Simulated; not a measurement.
**Bi started on a Hf site next to an O vacancy in orthorhombic Pca2_1 HfO2, 95 atoms, charge −1**

Theory: DFT, PBEsol, PAW, plane waves.

Command:

```sh
dft run in.yaml --threads 8 --pin off --max-ram 118750MiB --runs-dir r --events-out ev --progress --plain --backend cuda --devices 0, --max-vram 170GiB
```

The input less its lattice and atoms:

```yaml
crystal:
  symmetry: { detect: false }
kpoints:
  mp_grid: { grid: [1, 1, 1], shift: [0.25, 0.25, 0.25] }
hamiltonian:
  xc: pbesol
total_charge: -1
scf:
  occupations: { method: fermi_dirac, width: 0.01 }
relax:
  f_tol: 0.03
  max_steps: 80
  escape_saddle: false
  adjacent_minimum: "off"
output:
  forces: true
  eigenvalues: true
  populations: true
  charged_corrections: { epsilon: 28 }
```

Start:

```xyz
95
Lattice="10.4566 0.0000 0.0000 0.0000 10.0346 0.0000 0.0000 0.0000 10.0831" Properties=species:S:1:pos:R:3 pbc="T T T"
Hf    0.1499    1.3377    1.2656
Hf    0.1657    1.3478    6.2853
Hf    0.1645    6.3474    1.2421
Hf    0.1696    6.3658    6.2592
Hf    5.3826    1.3502    1.2280
Hf    5.3998    1.3537    6.3127
Hf    5.3961    6.3553    1.2672
Hf    5.0647    3.6743    3.7471
Hf    5.0328    3.6617    8.8260
Hf    5.0681    8.6824    3.7804
Hf    5.1027    8.6838    8.8378
Hf   10.2776    3.6672    3.7678
Hf   10.2525    3.6646    8.8205
Hf   10.2586    8.6895    3.7824
Hf   10.2953    8.6619    8.7994
Hf    2.8051    3.6794    1.2690
Hf    2.8077    3.6722    6.2638
Hf    2.7737    8.6505    1.3142
Hf    2.7801    8.7033    6.3142
Hf    8.0093    3.6725    1.2974
Hf    8.0384    3.6904    6.2822
Hf    8.0256    8.7043    1.2176
Hf    8.0226    8.7020    6.2811
Hf    2.3922    1.3338    3.7563
Hf    2.4610    1.3454    8.8320
Hf    2.4770    6.3722    3.7304
Hf    2.4496    6.3583    8.7781
Hf    7.5982    1.3134    3.7766
Hf    7.6511    1.3498    8.7906
Hf    7.6644    6.3578    3.7423
Hf    7.6420    6.3571    8.8043
Bi    5.4046    6.3432    6.2834
O     1.9209    0.3944    0.5707
O     1.9267    0.3361    5.6260
O     1.9477    5.3586    0.5696
O     1.9264    5.3741    5.6002
O     7.1432    0.3531    0.5625
O     7.1565    0.3226    5.5876
O     7.1722    5.3923    0.5667
O     7.1529    5.3699    5.6133
O     3.3199    4.6780    3.0760
O     3.2855    4.6297    8.1214
O     3.2910    9.6681    3.0831
O     3.2890    9.6726    8.1032
O     8.4877    4.6777    3.0530
O     8.5258    4.6598    8.0841
O     8.5330    9.6771    3.0401
O     8.5361    9.6797    8.1131
O     4.5370    4.6529    0.5158
O     4.5336    9.7158    0.5317
O     4.5238    9.6639    5.6026
O     9.7799    4.6496    0.5439
O     9.8086    4.6512    5.5857
O     9.7666    9.6490    0.5581
O     9.7937    9.6064    5.5789
O     0.6892    0.3961    3.0720
O     0.6322    0.3783    8.1168
O     0.6443    5.3515    3.0569
O     0.6839    5.3104    8.0818
O     5.9391    0.3900    3.0820
O     5.9465    0.3208    8.1152
O     5.9185    5.4023    3.0915
O     5.8877    5.4086    8.1143
O     4.0200    2.3255    2.4916
O     3.9838    2.2939    7.5799
O     4.0107    7.3079    2.5224
O     4.0277    7.3135    7.5710
O     9.2537    2.3132    2.5079
O     9.2223    2.3198    7.5534
O     9.2440    7.3298    2.5290
O     9.2290    7.3229    7.5381
O     1.3683    2.7138    2.5312
O     1.3893    2.7122    7.5501
O     1.3729    7.7097    2.5323
O     1.3896    7.7449    7.5541
O     6.6301    2.7025    2.5423
O     6.6358    2.7004    7.5545
O     6.6257    7.7457    2.5067
O     6.6454    7.7043    7.5513
O     1.2092    2.6717    5.0196
O     1.2152    2.7232    0.0153
O     1.2677    7.7206    5.0275
O     1.2228    7.7786    0.0130
O     6.4751    2.6561    5.0681
O     6.4607    2.7066   10.0540
O     6.4550    7.7140    5.0483
O     6.4439    7.7108    0.0166
O     3.8310    2.3300    5.0434
O     3.8360    2.3242    0.0217
O     3.8484    7.3264    5.0088
O     3.8621    7.3390   10.0625
O     9.1013    2.3040    5.0548
O     9.0907    2.2802   10.0620
O     9.0634    7.2886    5.0165
O     9.0820    7.3670   10.0583
```

Steps:

| step | energy less the first (eV) | largest force component (eV/Å) |
| --- | --- | --- |
| start | 0.000 | 3.354 |
| 1 | -2.601 | 1.086 |
| 2 | -3.083 | 0.536 |
| 3 | -3.304 | 0.451 |
| 4 | -3.330 | 0.320 |
| 5 | -3.351 | 0.108 |
| 6 | -3.356 | 0.062 |
| 7 | -3.357 | 0.022 |

End:

```xyz
95
Lattice="10.4566 0.0000 0.0000 0.0000 10.0346 0.0000 0.0000 0.0000 10.0831" Properties=species:S:1:pos:R:3 pbc="T T T"
Hf    0.1701    1.3373    1.2504
Hf    0.1599    1.3228    6.2814
Hf    0.1744    6.3655    1.2478
Hf    0.1696    6.3614    6.2841
Hf    5.4032    1.3081    1.2362
Hf    5.4055    1.3531    6.3030
Hf    5.4015    6.3528    1.2367
Hf    5.0723    3.6191    3.7020
Hf    5.0427    3.6289    8.8316
Hf    5.0734    8.6722    3.7890
Hf    5.0661    8.6476    8.7581
Hf   10.2833    3.6756    3.7634
Hf   10.2757    3.6796    8.8107
Hf   10.2843    8.6861    3.7693
Hf   10.2666    8.6958    8.7968
Hf    2.7812    3.6755    1.2530
Hf    2.7367    3.6481    6.3273
Hf    2.8119    8.6930    1.2424
Hf    2.7739    8.6941    6.2948
Hf    8.0273    3.6843    1.2523
Hf    8.0444    3.6483    6.2924
Hf    8.0093    8.6807    1.2408
Hf    7.9798    8.6567    6.2725
Hf    2.4471    1.3397    3.7701
Hf    2.4375    1.3266    8.8163
Hf    2.4478    6.3718    3.7437
Hf    2.4212    6.3917    8.8061
Hf    7.6675    1.3238    3.7795
Hf    7.6690    1.3333    8.8085
Hf    7.6663    6.3900    3.7653
Hf    7.6551    6.3879    8.7995
Bi    5.1931    5.9311    6.2147
O     1.9196    0.3544    0.5533
O     1.9259    0.3765    5.5886
O     1.9332    5.3864    0.5825
O     2.0224    5.3942    5.6149
O     7.1625    0.3566    0.5594
O     7.1784    0.4140    5.6447
O     7.1772    5.3941    0.6099
O     7.2641    5.2971    5.5099
O     3.3083    4.6348    3.1101
O     3.3002    4.6609    8.1354
O     3.3155    9.6998    3.0351
O     3.3172    9.7054    8.1075
O     8.5547    4.6627    3.0575
O     8.5453    4.6673    8.1037
O     8.5300    9.6719    3.0704
O     8.5594    9.6996    8.1289
O     4.5478    4.6119    0.6127
O     4.5470    9.6625    0.5287
O     4.5341    9.7209    5.5845
O     9.7795    4.6609    0.5467
O     9.8358    4.6200    5.6131
O     9.7727    9.6716    0.5611
O     9.7625    9.6683    5.5819
O     0.6914    0.3654    3.0827
O     0.6958    0.3568    8.1063
O     0.6877    5.3822    3.0795
O     0.7036    5.3701    8.1135
O     5.9192    0.3641    3.0759
O     5.9046    0.3842    8.1350
O     5.8839    5.3933    3.1429
O     5.9284    5.3441    8.3047
O     3.9983    2.2787    2.4980
O     3.9729    2.2905    7.5527
O     4.0067    7.3123    2.4968
O     3.8676    7.3606    7.5944
O     9.2316    2.2965    2.5162
O     9.2439    2.2972    7.5615
O     9.2336    7.3318    2.5068
O     9.2282    7.3160    7.5421
O     1.3925    2.7093    2.5258
O     1.3772    2.7040    7.5700
O     1.3899    7.7423    2.5057
O     1.3359    7.7499    7.5479
O     6.6239    2.7091    2.5110
O     6.6239    2.7215    7.5626
O     6.6034    7.7085    2.4676
O     6.6735    7.8153    7.6311
O     1.2167    2.7046    5.0432
O     1.2202    2.7173    0.0047
O     1.1970    7.7120    5.0337
O     1.2274    7.7305   10.0722
O     6.4336    2.7133    5.0281
O     6.4529    2.6984    0.0055
O     6.6056    7.8842    4.9224
O     6.4470    7.7278    0.0030
O     3.8346    2.4053    5.0268
O     3.8290    2.2904   10.0811
O     3.7276    7.4591    4.9410
O     3.8558    7.3022   10.0820
O     9.0729    2.2992    5.0269
O     9.0682    2.3088   10.0773
O     9.1077    7.2848    5.0322
O     9.0705    7.3242   10.0708
```

The run converged.

Time: 8.5 s of wall time on one NVIDIA GB200 with 8 processor threads, on a host shared with other runs; peak host memory 2.1 GiB.

How much energy did the relaxation gain, and which atom moved most?

3.36 eV in 7 steps, from a start with small random displacements; atom 32 (Bi) moved 0.47 Å, the median atom 0.04 Å (drift of the whole cell removed).

The one k point has no symmetry partners, which can distort the end along one axis.
